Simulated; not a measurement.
A plane-wave DFT run (scalar-relativistic PAW potentials unless the input names others): input and command.

```yaml
crystal:
  lattice:
    - [4.4955858932, 0.0, 0.0]
    - [-2.2477929466, 3.8932915884, 0.0]
    - [0.0, 0.0, 7.8989538997]
  atoms:
    - { symbol: Ag, position: [0.3333333333, 0.6666666667, 0.25] }
    - { symbol: Ag, position: [0.6666666667, 0.3333333333, 0.75] }
    - { symbol: W, position: [0.0, 0.0, 0.25] }
    - { symbol: W, position: [0.0, 0.0, 0.75] }
    - { symbol: W, position: [0.3333333333, 0.6666666667, 0.5865398918] }
    - { symbol: W, position: [0.6666666667, 0.3333333333, 0.0865398918] }
    - { symbol: W, position: [0.3333333333, 0.6666666667, 0.9134601082] }
    - { symbol: W, position: [0.6666666667, 0.3333333333, 0.4134601082] }
basis:
  ecutwfc: 420
kpoints:
  mp_grid: { grid: [12, 12, 6] }
hamiltonian:
  xc: pbe
scf:
  occupations: { method: fermi_dirac, width: 0.3 }
  n_extra_bands: 0
  max_iter: 60
output:
  forces: true
  eigenvalues: true
  stress: true
relax:
  adjacent_minimum: "off"
  f_tol: 0.01
  max_steps: 80
  cell: { stress_tol: 0.05 }
```

```bash
dft run input.yaml --threads 1 --pin off --max-ram 2560MiB --backend cpu --events-out ev --progress --plain --runs-dir out
```

Task: What will the program do with this input?

Result: The program refuses it, because of too few bands (scf.n_extra_bands: not typed → 0). Also changed, but not at fault: scf.occupations: {"method": "gaussian", "width": 0.1} → {"method": "fermi_dirac", "width": 0.3}. With the sound run's settings it is accepted.

Abridged log:
```
Error: inconsistent input (scf.n_extra_bands, scf.occupations.method): n_bands = 61 leaves no empty band above the 61 bands per channel that the deck's 122 electrons occupy, and the occupations search for the Fermi level (a smearing at a finite width, or tetrahedra): a level found among occupied bands alone can fill a metal as an insulator; raise scf.n_extra_bands until at least 62 bands are solved (omitted, it auto-derives to 79) (see scf.n_extra_bands in the input reference)
```